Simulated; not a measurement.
The system is AlP.

```
CELL_PARAMETERS angstrom
0.00000 2.82125 2.82125
2.82125 0.00000 2.82125
2.82125 2.82125 0.00000
ATOMIC_POSITIONS crystal
Al 0.50000 0.50000 0.50000
P 0.00000 0.00000 0.00000
```

The cell was built by a generator and needn't be a form met in nature.

| Item | Value |
| --- | --- |
| Program | unnamed code |
| Task | relaxation of cell and atoms |
| Functional | HSE06 |
| Potentials or basis | built-in PAW |
| Cutoff | 420 eV (not typed: the program's choice for these potentials) |
| k mesh | 4 × 4 × 4 |
| Occupations | fermi-dirac, width 0.05 eV |
| Spin | no spin polarisation |

At the start: volume 22.46 Å³/atom.

Question: Where does the relaxation end?

Answer: It ends after 6 steps and the volume is 16.08 Å³/atom (-28.4 %); space group Fm-3m (No. 225, to 0.05 Å).

Step by step:
```csv
step,energy change (eV),largest force (eV/Å),volume (Å³)
1,0.0000,0.0000,44.91
2,-0.6578,0.0000,38.70
3,-0.9954,0.0000,33.06
4,-1.0030,0.0000,31.85
5,-1.0040,0.0000,32.16
6,-1.0031,0.0000,32.16
```

Final structure:
```xyz
2
Lattice="0.0000 2.5240 2.5240 2.5240 0.0000 2.5240 2.5240 2.5240 0.0000" Properties=species:S:1:pos:R:3 pbc="T T T"
Al    2.5240    2.5240    2.5240
P     0.0000    0.0000    0.0000
```

Caveat: the k mesh is coarse (spacing up to 0.48 Å⁻¹), so the values aren't converged, least of all with exact exchange; the volume moved by over 15 %; the plane-wave basis is chosen anew once the cell has moved, so the energies of steps on either side of that aren't comparable; the PAW data sets come from PBE, with cores solved anew for the run's functional, which leaves a small shift of forces and pressure.

Cost: the HSE06 cell relaxation behind this (2 atoms in its input) needed 12 s on one NVIDIA H100 GPU, with 2 threads of AMD EPYC 7R13 (Zen 3). The host was shared, and the program was a development build.
